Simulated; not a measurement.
# Order or clustering in the alloy of SnO2 and TiO2, share of TiO2 0.625

Calculated with an electronic-structure code (density functional theory, PAW, plane waves); no spin–orbit coupling unless a column names it. Rutile supercells of 72 atoms, Ti15Sn9O48, each with another arrangement on the 24 mixed sites. Cell lengths and atoms (angles held) were relaxed with PBEsol at the single k point (¼, ¼, ¼) without its symmetry partners. A random alloy has 0.469 of its neighbour pairs on the mixed sites unlike.

```tsv
cell	made as	unlike share, first neighbours	second neighbours
A	quasirandom	0.500	0.458
B	clustered	0.000	0.500
C	random	0.500	0.479
D	random	0.583	0.375
E	unlike neighbours preferred	0.667	0.479
```

Which arrangement is likely lowest, and does the alloy prefer like or unlike neighbours?

PBEsol: B.

```tsv
cell	PBEsol (meV per atom above the lowest)	volume per atom (Å³)
A	2.4	11.07
B	0.0	11.08
C	4.9	11.10
D	4.6	11.08
E	7.8	11.07
```

By PBEsol the spread is 0.56 eV for the cell, 62 meV per atom of the rarer kind; kT is 26 meV at 300 K and 86 meV at 1000 K. No preference is resolved: the energy doesn't follow the share of unlike first neighbours alone.

One sample of each arrangement in one small cell. Such cells bear on short-range order within one coherent crystal, not on whether the alloy separates into two; ordered cells could also gain by a change of shape or angles that was held.

Time and hardware: 5 timed runs behind this (inputs of 72 atoms) needed 8.5 to 12 s of wall time each (median 9.2 s), on one NVIDIA GB200 GPU, with 8 threads of Arm Neoverse V2. Launch command: `dft run in.yaml --threads 8 --pin off --max-ram 118750MiB --runs-dir r --events-out ev --progress --plain --backend cuda --devices 0, --max-vram 170GiB`. The hosts were shared, so the times are rough. The program was a development build.
